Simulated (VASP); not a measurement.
Wanted: the native input for a VASP 6.6.1 run.

```yaml
Task: single point
Functional: PBE
Dispersion: D3(BJ)
Potentials_or_basis: VASP PAW PBE potentials, release 64 (Se, Bi_d)
Cutoff: 520 eV
k_mesh: 9 × 9 × 1
Occupations: gaussian, width 0.02 eV
Spin: no spin polarisation
Dipole_correction: yes
Further_INCAR_settings: ALGO = Fast; EDIFF = 1e-06; NBANDS = 32
```

The structure of Bi2Se3 lies in POSCAR:

```
Bi2Se3
1.0
    4.1243401375      0.0000000000      0.0000000000
   -2.0621700688      3.5717833329      0.0000000000
    0.0000000000      0.0000000000     39.9783334071
Se Bi
3 2
Direct
    0.0000000000      0.0000000000      0.4120030193
    0.6666666667      0.3333333333      0.5000000000
    0.3333333333      0.6666666667      0.5879969807
    0.3333333333      0.6666666667      0.4515270371
    0.0000000000      0.0000000000      0.5484729629
```

These files were run (other wordings do the same):

INCAR

```
SYSTEM = Bi2Se3
ALGO = Fast
DIPOL = 0.5 0.5 0.500
EDIFF = 1E-6
ENCUT = 520
GGA = PE
IDIPOL = 3
ISIF = 2
ISMEAR = 0
IVDW = 12
LASPH = .True.
LCHARG = .True.
LDIPOL = .True.
LELF = .True.
LREAL = .False.
LVACPOTAV = .True.
LVHAR = .True.
LWAVE = .False.
NBANDS = 32
NELM = 80
PREC = Accurate
SIGMA = 0.02
```

KPOINTS

```
k-points
0
Gamma
  9 9 1
  0 0 0
```

Potentials or basis: VASP PAW PBE potentials, release 64 (Se, Bi_d).

Launch:

```console
$ cat potpaw_PBE.64/Se/POTCAR potpaw_PBE.64/Bi_d/POTCAR > POTCAR
$ mpirun -np 1 vasp_std > vasp.out
```

Results of the run:

The largest force is 0.011 eV/Å, the band gap on the k mesh is 0.95 eV, indirect (least direct gap 1.30 eV) and the dispersion energy per atom is -0.319 eV. The ionisation potential of the upper face is 5.95 eV.

Caveat: spin-orbit coupling is left out, which as a rule narrows the gap of such compounds by several tenths of an eV.

It took 4.6 min on 1 thread of Intel(R) Xeon(R) Platinum 8488C (Sapphire Rapids) (shared host), peak memory 0.76 GiB.
